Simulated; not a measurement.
Step by step: ZrTi, relaxation of cell and atoms

These are results of DFT, PBEsol, PAW with the program's default frozen-core files, scalar-relativistic, not measurements.

Command: `dft run input.yaml --threads 1 --pin off --max-ram 2048MiB --backend cpu --events-out ev --progress --plain --runs-dir out` The run took 38 s on 1 thread of AMD EPYC (Zen 3), on a shared host, peak memory 0.43 GiB.

```yaml
crystal:
  lattice:
    - [3.0724527846, 0.0, 0.0]
    - [0.0, 3.0724527846, 0.0]
    - [0.0, 0.0, 4.178535787]
  atoms:
    - { symbol: Ti, position: [0.0, 0.0, 0.0] }
    - { symbol: Zr, position: [0.5, 0.5, 0.5] }
kpoints:
  mp_grid: { grid: [13, 13, 10] }
scf:
  occupations: { method: fermi_dirac, width: 0.05 }
hamiltonian:
  xc: pbesol
  pseudopotentials: { kind: paw }
output:
  forces: true
  stress: true
relax:
  f_tol: 0.005
  max_steps: 80
  cell: {}
```

The cell is built from the L10 type as a first guess.

The cutoff is 420 eV; energies and pressures of the walk include the program's estimate of the Pulay term. The PAW files were made with PBE; their cores are remade for this functional.

Each frame lists the cell vectors (Å), then Cartesian positions (Å); symmetry keeps all forces zero. Free energies count from the first step, -6602.3790 eV.

The walk took 4 evaluations in all; steps that aren't listed are left out.

Step 1: E = 0.0 meV, P = -1.25 GPa

```
cell 3.0725 0.0000 0.0000 0.0000 3.0725 0.0000 0.0000 0.0000 4.1785
Ti    0.0000    0.0000    0.0000
Zr    1.5362    1.5362    2.0893
```

Step 2: E = +0.7 meV, P = 1.54 GPa, step rejected

```
cell 3.0427 0.0000 0.0000 0.0000 3.0427 0.0000 0.0000 0.0000 4.1468
Ti    0.0000    0.0000    0.0000
Zr    1.5213    1.5213    2.0734
```

Task: How does the relaxation end?

Result: It converges, with a = 3.058 Å, b = 3.058 Å, c = 4.166 Å, α = 90.00°, β = 90.00°, γ = 90.00° (conventional cell, space group P4/mmm). The last solve (on a basis chosen afresh for the final cell, so its energy is not quite comparable) gives E = -2.0 meV, P = -0.02 GPa:
```
cell 3.0582 0.0000 0.0000 0.0000 3.0582 0.0000 0.0000 0.0000 4.1660
Ti    0.0000    0.0000    0.0000
Zr    1.5291    1.5291    2.0830
```
